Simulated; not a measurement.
input.yaml

```yaml
crystal:
  lattice:
    - [0.0, 3.7859623238, 3.7859623238]
    - [3.7859623238, 0.0, 3.7859623238]
    - [3.7859623238, 3.7859623238, 0.0]
  atoms:
    - { symbol: Lu, position: [0.125, 0.125, 0.125] }
    - { symbol: Lu, position: [0.875, 0.875, 0.875] }
hamiltonian:
  xc: rpbe
  pseudopotentials:
    kind: paw
    paw:
      Lu: "pseudopotentials/Lu.paw"
basis:
  ecutwfc: 420
  fft_grid_basis: typed
kpoints:
  mp_grid: { grid: [8, 8, 8], shift: [0, 0, 0] }
magnetization:
  spin_polarized: false
scf:
  occupations: { method: fermi_dirac, width: 0.1 }
  lower_state_search: "off"
output:
  stress: true
  write_density: true
  write_potential: true
  elf: true
  volumetric_format: npy
```

Output

```
band count auto-derived: 31 (N_el = 50.0; filled up to band 25; 30 by the electrons, moments and atoms)
Engine: dft, aarch64-unknown-linux-gnu
Pseudopotentials: kind: paw
Pseudopotential: Lu, paw, valence charge 25, recommended cutoff 420 eV (normal) 
Functional definition: RPBE
  parameter kappa = 0.804
  parameter beta = 0.06672455060314922
  exchange = rpbe_x(kappa = kappa, mu = beta*pi^2/3)
  correlation = pbe_c(beta = beta)
Crystal: 2 atoms, lattice volume = 108.532 Å³
Basis set: ecut = 420 eV, 2109 PW (Γ)
Bands: 31, of which v1, the nominal top of the filled ones, is band 25 counted from 1 (24 counted from 0)
Symmetry: 48 space group operations
Space group: Fd-3m (ITA 227), of the structure as read, at distance tolerance 4.8e-5 Å
k-points: 29 of 512
Non-local potential: Lu, projectors of the file, l = 0: 3, l = 1: 2, l = 2: 2, l = 3: 3
PAW form: soft (Blöchl's): semilocal exchange-correlation on the pseudo side does not see the compensation charge
PAW frozen core: Lu, regenerated for the run's functional, and the local potential with it (the file was generated under x = pbe(κ = 0.804, μ = 0.2195149727645171), c = pbe(β = 0.06672455060314922))
PAW one-centre angular grid: Lu, 590 points (default); XC on 64 Gauss nodes
Initial density: superposition of atomic densities (neutral atoms: chi_scale 0, normalization atom), corrected by the library's trained network
Initial wavefunctions: pseudopotential atomic-orbital guess
Functional: x = rpbe, c = pbe(β = 0.06672455060314922)
SCF iter   1: F=—  HF=-29485.685427 eV  |F-HF|=—  |Δ(HF+E_count)|=         —  Δρ=4.34e-3  dr2=2.67e-2  ethr=1.77e-3  ⟨swp⟩=5.5  Hψ=3771  notcnv=0
SCF iter   2: F=—  HF=-29485.709443 eV  |F-HF|=—  |Δ(HF+E_count)|=   2.40e-2  Δρ=5.32e-3  dr2=1.96e-2  ethr=5.33e-5  ⟨swp⟩=3.2  Hψ=2920  notcnv=0
SCF iter   3: F=—  HF=-29485.678035 eV  |F-HF|=—  |Δ(HF+E_count)|=   3.14e-2  Δρ=1.42e-3  dr2=1.83e-3  ethr=3.93e-5  ⟨swp⟩=3.0  Hψ=2479  notcnv=0
SCF iter   4: F=—  HF=-29485.677431 eV  |F-HF|=—  |Δ(HF+E_count)|=   6.04e-4  Δρ=2.43e-4  dr2=6.06e-5  ethr=3.66e-6  ⟨swp⟩=3.7  Hψ=2427  notcnv=0
SCF iter   5: F=—  HF=-29485.677492 eV  |F-HF|=—  |Δ(HF+E_count)|=   6.03e-5  Δρ=9.67e-5  dr2=7.36e-6  ethr=1.21e-7  ⟨swp⟩=2.2  Hψ=1670  notcnv=0
SCF iter   6: F=-29485.677496 eV  HF=-29485.677496 eV  |F-HF|=1.10e-7  |Δ(HF+E_count)|=   4.03e-6  Δρ=8.42e-6  dr2=4.86e-8  ethr=2.00e-10  ⟨swp⟩=14.4  Hψ=11249  notcnv=0
SCF 1 converged in 6 iterations: F = -29485.677496 eV  dr2 = 4.86e-8
SCF converged after 6 iterations
Free energy (F): -29485.677496 eV
Harris-Foulkes:  -29485.677496 eV  (|F-HF|=1.10e-7)
Internal energy: -29485.509256 eV  (E = F + TS)
E sigma→0 (E₀):  -29485.593376 eV
Entropy (-TS):   -0.168240 eV (-84.120 meV/atom)
Fermi energy:    6.172005 eV
--- Per-component energies (eV) ---
  E_band       = -435.545675
  E_kinetic    = 824.521914
  E_local      = -17103.644417  (includes V_loc(G=0)·N_el)
  E_nonlocal   = 1155.984208
  E_hartree    = 7244.967390
  E_xc         = -430.045782
  E_vxc        = -506.707094  (∫ρ·V_xc dr)
  E_paw        = -14774.371433  (= ΣΔE_a)
  E_vpaw       = 704.346590  (= ΣTr[D̂ρ^β])
  E_aug_tail   = 0.000073  (compensation charges beyond the density's cutoff)
  E_ewald      = -6402.597895
  E_core_change = -0.323314  (= ΣΔE_core)
  E_smearing   = -0.168240  (= −TS)
  E_closure    = 0.000000  (closes the sum)
  Σ components = -29485.677496   (vs F -29485.677496, Δ=0.00e0)
--- Stress (GPa, compression-positive) ---
        0.003229       0.000000      -0.000000
       -0.000000       0.003229       0.000000
       -0.000000      -0.000000       0.003229
  P = ⅓ Tr σ = 0.0032 GPa (0.032 kbar)
--- Band table (eV; the first three rows and the last of 29) ---
  k-point 0: bands = ["-51.2421", "-51.2040", "-21.9697", "-21.9697", "-21.9697", "-21.7549", "-21.7549", "-21.7549", "0.0318", "0.0625", "0.0625", "0.0625", "0.0745", "0.0745", "0.0745", "0.1021", "0.1021", "0.1021", "0.1155", "0.1155", "0.1155", "0.1224", "1.8047", "6.5480", "6.5480", "6.5480", "6.5735", "6.5735", "7.8700", "7.8700", "7.8700"]
  k-point 1: bands = ["-51.2410", "-51.2051", "-21.9729", "-21.9729", "-21.9682", "-21.7569", "-21.7516", "-21.7516", "0.0342", "0.0621", "0.0621", "0.0627", "0.0741", "0.0766", "0.0766", "0.1002", "0.1002", "0.1018", "0.1149", "0.1149", "0.1154", "0.1214", "1.9442", "6.4091", "6.4091", "6.4528", "6.7743", "6.7743", "7.5359", "7.8701", "7.8701"]
  k-point 2: bands = ["-51.2381", "-51.2080", "-21.9804", "-21.9804", "-21.9645", "-21.7618", "-21.7441", "-21.7441", "0.0400", "0.0627", "0.0627", "0.0630", "0.0730", "0.0799", "0.0799", "0.0966", "0.0966", "0.1009", "0.1127", "0.1127", "0.1151", "0.1189", "2.3415", "6.1485", "6.3644", "6.3644", "6.8785", "6.9116", "6.9116", "7.9674", "7.9674"]
  k-point 28: bands = ["-51.2231", "-51.2231", "-22.0111", "-22.0111", "-21.8641", "-21.8641", "-21.7138", "-21.7138", "0.0574", "0.0574", "0.0697", "0.0697", "0.0759", "0.0759", "0.0876", "0.0876", "0.0956", "0.0956", "0.1041", "0.1041", "0.1135", "0.1135", "4.5527", "4.5527", "5.7099", "5.7099", "7.0083", "7.0083", "7.3956", "7.3956", "9.2158"]
```

Cost: the RPBE equation of state behind this (2 atoms in its input) needed 4.8 s on 2 threads (processor not recorded). The program was a development build.
